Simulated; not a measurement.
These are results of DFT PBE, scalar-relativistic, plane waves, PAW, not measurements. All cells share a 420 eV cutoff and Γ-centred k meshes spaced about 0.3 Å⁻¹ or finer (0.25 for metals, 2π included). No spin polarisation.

Relaxed structures of Te4O, with energies over the first row. Coordination counts Te atoms around O (those within 1.25 times the shortest such distance or 1.15 times the sum of covalent radii).

| # | form | sites | V (Å³/atom) | coordination | ΔE (meV/atom) |
| --- | --- | --- | --- | --- | --- |
| 1 | P4/mmm | Te 2g, 2g; O 1a | 28.5 | O 2 | 0 |
| 2 | P4/nmm | Te 2c, 2c, 2c, 2c; O 2a | 29.0 | O 4 | 85 |
| 3 | P4/mmm | Te 2e, 2f; O 1a | 27.0 | O 4 | 93 |
| 4 | I-43m | Te 8c; O 2a | 26.4 | O 4 | 197 |
| 5 | C2/m | Te 4i, 4h; O 2a | 28.7 | O 2 | 217 |

A further structure, relaxed alike:

```xyz
5
Lattice="3.1492 -3.1784 0.0000 3.1492 3.1784 0.0000 0.0000 0.0000 6.7703" Properties=species:S:1:pos:R:3 pbc="T T T"
Te    3.1492   -1.5442    4.9306
Te    3.1492    1.5442    4.9306
Te    3.1492   -1.5442    1.8397
Te    3.1492    1.5442    1.8397
O     3.1492    0.0000    0.0000
```

Task: Place it among the others.

Result: It falls between rows 3 and 4, 159 meV/atom above row 1, with space group Cmmm (No. 65) and 27.1 Å³/atom. Counting Te atoms around O, this cell has O 4 and row 1 has O 2. Te has 1 O at 2.40 Å; O has 4 Te at 2.40 Å.

For metals, differences of a few meV/atom aren't resolved. Weakly bound directions are ill-defined at this level, which has no dispersion term (P4/mmm at 28.5 Å³/atom, P4/nmm), and this can change margins and order among such cells. Spin–orbit coupling, which can matter for Te, is left out. Row 1 has imaginary phonons (to 46i cm⁻¹ on its k mesh, which matters in a metal), so it may be a saddle point. Other cells relaxed within their symmetry can be saddle points.

Wall times, where recorded: PBE cell relaxation (6 runs, 5 to 10 atoms), 37 s to 3.6 min each on one thread; PBE phonon run, 3.5 min on 3 threads. They ran on Intel Xeon 6975P-C (Granite Rapids). Launch command of the longest: `dft run input.yaml --threads 1 --pin off --max-ram 2560MiB --backend cpu --events-out ev --progress --plain --runs-dir out`. This isn't a like-for-like benchmark. The hosts were shared, so the times are rough. The program was a development build.
